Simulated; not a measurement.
**Relaxing rhodium (bcc)**

Method: DFT, r2SCAN, plane waves (500 eV) with PAW, scalar-relativistic. The PAW files were generated under PBE, with cores re-solved for the functional.

k-point mesh 15×15×15, Fermi-Dirac smearing 0.1 eV, no spin polarisation. Cell and atoms relax.

Starting structure:

```yaml
crystal:
  lattice:
    - [-1.5092612352, 1.5092612352, 1.5092612352]
    - [1.5092612352, -1.5092612352, 1.5092612352]
    - [1.5092612352, 1.5092612352, -1.5092612352]
  atoms:
    - { symbol: Rh, position: [0.0, 0.0, 0.0] }
hamiltonian:
  xc: r2scan
  pseudopotentials:
    kind: paw
    paw:
      Rh: "pseudopotentials/Rh.paw"
basis:
  ecutwfc: 500
  fft_grid_basis: typed
kpoints:
  mp_grid: { grid: [15, 15, 15], shift: [0, 0, 0] }
magnetization:
  spin_polarized: false
scf:
  occupations: { method: fermi_dirac, width: 0.1 }
relax:
  max_steps: 60
  f_tol: 0.01
  cell: {}
```

Question: What cell does the relaxation end in?

Answer: Im-3m with a = 3.046 Å; 14.13 Å³ per atom against 13.75 at the start (2.7 %).

Question: How much energy does the relaxation gain?

Answer: 8.4 meV per atom.

Run time: the r2SCAN relaxation behind this took 17 s of wall time on one thread of Intel Xeon Platinum 8259CL (Skylake/Cascade Lake). Command: `dft run input.yaml --threads 1 --pin off --max-ram 3584MiB --backend cpu --events-out ev --progress --plain --runs-dir out`. The host was shared, and the program was a development build.
